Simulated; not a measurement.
These are results of an electronic-structure code, DFT PBE, scalar-relativistic, plane waves, PAW, not measurements. All cells share a 420 eV cutoff and Γ-centred k meshes spaced at most about 0.3 Å⁻¹ (about 0.25 or finer for metals, 2π included). Collinear spin in cells that started with moments and kept them past the coarse steps, no spin elsewhere.

All energies are static (0 K, no zero-point motion). All come from trial cells, and lower structures may exist.

Task: These unrelaxed guesses for RuCl2 are each relaxed within their symmetry. Order them by the energy at which they end, lowest first.
A.

```
Ru Cl
1.0
     3.28355    0.00000    0.00000
    -1.64178    2.84364    0.00000
     0.00000    0.00000   13.04163
Ru Cl
2 4
Direct
  0.33333 0.66667 0.25000
  0.66667 0.33333 0.75000
  0.33333 0.66667 0.62100
  0.66667 0.33333 0.12100
  0.33333 0.66667 0.87900
  0.66667 0.33333 0.37900
```

B.

```
Ru Cl
1.0
     4.62151    0.00000    0.00000
     0.00000    4.62151    0.00000
     0.00000    0.00000    3.04445
Ru Cl
1 2
Direct
  0.00000 0.00000 0.00000
  0.00000 0.50000 0.50000
  0.50000 0.00000 0.50000
```

Result: A (ends in P6_3/mmc, 2H molybdenite type, 0 meV/atom), B (ends in P4/mmm, 224 meV/atom). Even the lowest end lies +0.05 eV/atom against the elements.

No dispersion correction is applied, so the spacing and binding between layers, chains or molecules are poorly described (P6_3/mmc), and this can change margins and order among such cells. The magnetic state reached may not be the lowest. Cells relaxed within their symmetry can be saddle points. Some structure types and database cells were kept out of the candidates from the start, so a known form may be missing.

Of two of the runs behind this (PBE cell relaxation; inputs of 3 to 6 atoms), the shorter took 6.3 min of wall time and the longer 13 min, on one thread of Intel Xeon at 2.5 GHz (Skylake/Cascade Lake). Launch command: `dft run input.yaml --threads 1 --pin off --max-ram 2560MiB --backend cpu --events-out ev --progress --plain --runs-dir out`. The hosts were shared, and the program was a development build.
